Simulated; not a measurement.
# ZnSe: the band gap up the ladder of functionals

The task here is to estimate one member of a computed series from the others.

The runs shown are made with an electronic-structure code. PAW datasets, plane waves. The cell comes from a prototype generator: it can be a known phase or a hypothetical one. Spin polarisation is off.

## Starting point

The cell was relaxed beforehand with r2SCAN.

The sheet's in-plane cell has a = 4.054 Å, b = 4.054 Å (γ = 120.0°), and its outermost atoms lie 0.00 Å apart along the normal. Around Zn lie 3 Se at 2.34 Å; around Se lie 3 Zn at 2.34 Å.

Coordinates:

```xyz
2
Lattice="4.0543 0.0000 0.0000 -2.0271 3.5111 0.0000 0.0000 0.0000 24.6000" Properties=species:S:1:pos:R:3 pbc="T T F"
Zn    0.0000    2.3407    8.1986
Se    2.0271    1.1704    8.2014
```
Periodic in the plane only; c spans the vacuum.

The first run:

input.yaml reads:

```yaml
crystal:
  lattice:
    - [4.0542775114, 0.0, 0.0]
    - [-2.0271387557, 3.5111073188, 0.0]
    - [0.0, 0.0, 24.6]
  atoms:
    - { symbol: Zn, position: [0.3333333333, 0.6666666667, 0.3332776497] }
    - { symbol: Se, position: [0.6666666667, 0.3333333333, 0.333389017] }
  periodic: [true, true, false]
kpoints:
  mp_grid: { grid: [12, 12, 1] }
  band_path:
    path:
      - [0, 0, 0]
      - [0.5, 0, 0]
      - [0.3333333333333, 0.3333333333333, 0]
      - [0, 0, 0]
    npoints: 10
hamiltonian:
  xc: pbe
scf:
  occupations: { method: fermi_dirac, width: 0.02 }
  n_extra_bands: 4
output:
  forces: true
  stress: true
  eigenvalues: true
```

Started as:

```
$ dft run input.yaml --threads 2 --pin off --max-ram 20275MiB --backend cpu --events-out ev --progress --plain --runs-dir out
```

Steps of the session up to this table: Band structure with PBE; Single point with r2SCAN; Single point with HSE06; PBE+SOC at the same geometry; PBE0; Single point with LDA; HSE06+SOC at the same geometry; Single point with r2SCAN0; LC-ωPBE.

One table of the session follows, with a row left open; its other results are not shown here.

| level | gap (eV) |
| --- | --- |
| PBE | 1.87 |
| r2SCAN | 2.46 |
| HSE06 | 3.09 |
| PBE+SOC | 1.79 |
| PBE0 | 3.75 |
| LDA | 1.63 |
| HSE06+SOC | ? |
| r2SCAN0 | 4.10 |
| LC-ωPBE | 7.85 |

Estimate the missing values for HSE06+SOC.

The run gave: gap (eV): 2.96. In the column «gap (eV)» it lies between r2SCAN (2.46) and HSE06 (3.09).

Meshes: PBE 12×12×1, r2SCAN 12×12×1, HSE06 6×6×1, PBE+SOC 12×12×1, PBE0 6×6×1, LDA 12×12×1, HSE06+SOC 6×6×1, r2SCAN0 6×6×1, LC-ωPBE 6×6×1.

The gap runs from 1.63 eV (LDA) to 7.85 eV (LC-ωPBE). Against HSE06, PBE is short by 1.22 eV, at 61 % of it, and r2SCAN 80 %. PBE0 lies 0.66 eV above HSE06, which differs from it by screening the long-range exchange. The levels disagree on whether the gap is direct.

Caveats from the session: Warnings in the runs' records: stress exchange threshold loose, stress scf threshold loose, xc potential rough in thin density.

Cost: 9 timed runs behind this (inputs of 2 atoms) took 5.2 to 52 s of wall time each (median 44 s), on 2 threads of AMD EPYC 7R13 (Zen 3), plus one NVIDIA H100 GPU for 6 of the runs. Among them: LDA single point, 5.2 s on 2 threads; PBE band structure, 6.8 s on 2 threads; r2SCAN single point, 13 s on 2 threads; HSE06 single point, 47 s on one NVIDIA H100 GPU, with 2 threads; LC-wPBE single point, 47 s on one NVIDIA H100 GPU, with 2 threads; r2SCAN0 single point, 48 s on one NVIDIA H100 GPU, with 2 threads. This isn't a like-for-like benchmark. The hosts were shared, and the program was a development build.
